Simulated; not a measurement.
The calculation used an electronic-structure code, DFT PBE, scalar-relativistic, plane waves, PAW. All cells share a 420 eV cutoff and Γ-centred k meshes spaced at most about 0.3 Å⁻¹ (about 0.25 or finer for metals, 2π included). No spin polarisation in the final relaxations.

All energies are static (0 K, no zero-point motion). All come from trial cells, and lower structures may exist.

Question: Order these relaxed structures of CdTeO4 by energy, lowest first, with the energy over the lowest of them.
A.

Space group I422 (No. 97). a = 4.980 Å, b = 4.980 Å, c = 5.869 Å, α = 90.00°, β = 90.00°, γ = 90.00°
```tsv
atom	site	symmetry	x	y	z
Cd	2b	422	0.0000	0.0000	0.5000
Te	2a	422	0.0000	0.0000	0.0000
O	8j	..2	0.6630	0.1630	0.2500
```

B.

Space group P6/mmm (No. 191). a = 3.802 Å, b = 3.802 Å, c = 7.700 Å, α = 90.00°, β = 90.00°, γ = 120.00°
```tsv
atom	site	symmetry	x	y	z
Cd	1b	6/mmm	0.0000	0.0000	0.5000
Te	1a	6/mmm	0.0000	0.0000	0.0000
O	2c	-6m2	0.3333	0.6667	0.0000
O	2e	6mm	0.0000	0.0000	0.7517
```

C.

Space group P6/mmm (No. 191). a = 3.734 Å, b = 3.734 Å, c = 5.935 Å, α = 90.00°, β = 90.00°, γ = 120.00°
```tsv
atom	site	symmetry	x	y	z
Cd	1a	6/mmm	0.0000	0.0000	0.0000
Te	1b	6/mmm	0.0000	0.0000	0.5000
O	4h	3m.	0.3333	0.6667	0.7309
```

D.

Space group P6/mmm (No. 191). a = 4.150 Å, b = 4.150 Å, c = 7.276 Å, α = 90.00°, β = 90.00°, γ = 120.00°
```csv
atom,site,symmetry,x,y,z
Cd,1b,6/mmm,0.0000,0.0000,0.5000
Te,1a,6/mmm,0.0000,0.0000,0.0000
O,4h,3m.,0.3333,0.6667,0.8974
```

Answer: B (0 meV/atom), A (215 meV/atom), C (659 meV/atom), D (781 meV/atom). Forms: B P6/mmm; A I422; C P6/mmm; D P6/mmm. D holds O–O pairs (shortest 1.49 Å, as in peroxide) (bonds between like non-metal atoms; other contacts aren't counted).

These runs have no spin–orbit coupling, which can matter for Te. A magnetic state wasn't ruled out in cells without spin, among them I422. Cells relaxed within their symmetry can be saddle points. Some types were kept out of the candidates beforehand, so the set may lack a known form.

Time and hardware: 4 of the runs behind this (PBE cell relaxation; inputs of 6 atoms) took 40 s to 2.9 min of wall time each, on one thread of Intel Xeon at 2.5 GHz (Skylake/Cascade Lake). Launch command: `dft run input.yaml --threads 1 --pin off --max-ram 2560MiB --backend cpu --events-out ev --progress --plain --runs-dir out`. The hosts were shared, and the program was a development build.
